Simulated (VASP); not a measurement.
Set up this calculation in VASP 6.6.1, as the native input.

```yaml
Task: single point
Functional: PBE
Dispersion: D3(BJ)
Potentials_or_basis: VASP PAW PBE potentials, release 64 (Ta_pv, S)
Cutoff: 520 eV
k_mesh: 6 × 6 × 1
Occupations: gaussian, width 0.1 eV
Spin: no spin polarisation
Dipole_correction: yes
Further_INCAR_settings: ALGO = Normal; EDIFF = 1e-06; NBANDS = 18
```

The structure of TaS2 lies in POSCAR:

```
TaS2
1.0
    3.3078916278      0.0000000000      0.0000000000
   -1.6539458139      2.8647181826      0.0000000000
    0.0000000000      0.0000000000     32.0000000000
Ta S
1 2
Direct
    0.0000000000      0.0000000000      0.5000000000
    0.3333333333      0.6666666667      0.5491037819
    0.3333333333      0.6666666667      0.4508962181
```

The cell was built by a generator and needn't be a form met in nature.

The input as run:

INCAR

```
  PREC = Accurate
  ENCUT = 520
  EDIFF = 1E-6
  ISMEAR = 0
  SIGMA = 0.1
  LREAL = False
  LASPH = True
  NELM = 100
  ALGO = Normal
  ISIF = 2
  LWAVE = False
  LCHARG = False
  LDIPOL = True
  IDIPOL = 3
  DIPOL = 0.5 0.5 0.500
  GGA = PE
  IVDW = 12
  NBANDS = 18
```

KPOINTS

```
regular mesh
0
Gamma
  6 6 1
```

Potentials or basis: VASP PAW PBE potentials, release 64 (Ta_pv, S).

Command:

```bash
$ cat potpaw_PBE.64/Ta_pv/POTCAR potpaw_PBE.64/S/POTCAR > POTCAR
$ mpirun -np 1 vasp_std > vasp.out
```

Results of the run:

```json
{
 "Largest force": "0.007 eV/Å",
 "Band gap on the k mesh": "none (metal or under the smearing width)",
 "Dispersion energy per atom": "-0.289 eV"
}
```

Caveat: the k mesh is coarse (spacing up to 0.37 Å⁻¹), so the values aren't converged.

It took 45 s on 1 thread of AMD EPYC 9R45 96-Core Processor (Zen 5), with other jobs on the host, peak memory 0.43 GiB.
